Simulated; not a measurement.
Computed with an electronic-structure code, DFT PBE, scalar-relativistic, plane waves, PAW. Cutoff 420 eV, Γ-centred meshes of about 0.25 Å⁻¹ or finer for metals and 0.3 Å⁻¹ for insulators (2π included), Gaussian smearing. No spin polarisation.

All energies are static (0 K, no zero-point motion).

Two forms of ScAsSe4 were relaxed alike.

A.

```
CELL_PARAMETERS angstrom
6.21282 0.00000 0.00000
0.00000 3.62266 0.00000
-0.83867 0.00000 6.70655
ATOMIC_POSITIONS crystal
Sc 0.00000 0.00000 0.00000
As 0.00000 0.50000 0.50000
Se 0.24727 0.00000 0.69146
Se 0.24982 0.50000 0.20966
Se 0.75018 0.50000 0.79034
Se 0.75272 0.00000 0.30854
```

B.

```
CELL_PARAMETERS angstrom
5.49756 0.00000 0.00000
0.00000 3.95128 0.00000
-0.92235 0.00000 6.92149
ATOMIC_POSITIONS crystal
Sc 0.50000 0.50000 0.50000
As 0.00000 0.00000 0.00000
Se 0.78298 0.00000 0.64497
Se 0.31667 0.50000 0.88513
Se 0.68333 0.50000 0.11487
Se 0.21702 0.00000 0.35503
```

Question: Which form is favoured at zero pressure, and by what margin per atom?

Answer: B is lower, by 11 meV/atom. A has space group P2/m (No. 10), 25.2 Å³/atom and no gap on its mesh; B has space group P2/m (No. 10), 25.1 Å³/atom and no gap. Counting Se atoms around As and Sc (those within 1.25 times the shortest such distance or 1.15 times the sum of covalent radii, 1.27 where that leaves under three; a plus sign parts nearer from farther groups), A has Sc 6, As 6 and B has Sc 4+2, As 6. B holds Se–Se pairs (shortest 2.40 Å); in A the shortest Se–Se distance is 3.60 Å. Both come from trial cells of a structure search, whose lowest cell (P1, 28.1 Å³/atom) lies 139 meV/atom below the lower of the two.

The k mesh leaves some 4 meV/atom of noise in the energy of each metallic cell. No dispersion correction is applied, so the spacing and binding between layers, chains or molecules are poorly described (P2/m at 25.2 Å³/atom), and this can change margins and order among such cells. The zero gap of P2/m at 25.1 Å³/atom may come from the functional, which often closes small gaps, or the cell may be a true semimetal. Trial moments fell under 0.15 μB along the way in P2/m; another start might hold them. Cells relaxed within their symmetry can be saddle points. Some structure types and database cells were kept out of the candidates from the start, so a known form may be missing.

Wall-clock times with 6 atoms in the input, where recorded: PBE single point (2 runs), 25 to 43 s each; PBE cell relaxation (3 runs), 4.4 to 6.3 min each. They ran on one thread of Intel Xeon 6975P-C (Granite Rapids). Launch command: `dft run input.yaml --threads 1 --pin off --max-ram 2560MiB --backend cpu --events-out ev --progress --plain --runs-dir out`. The times give a sense of scale, and aren't a controlled comparison. The hosts were shared, and the program was a development build.
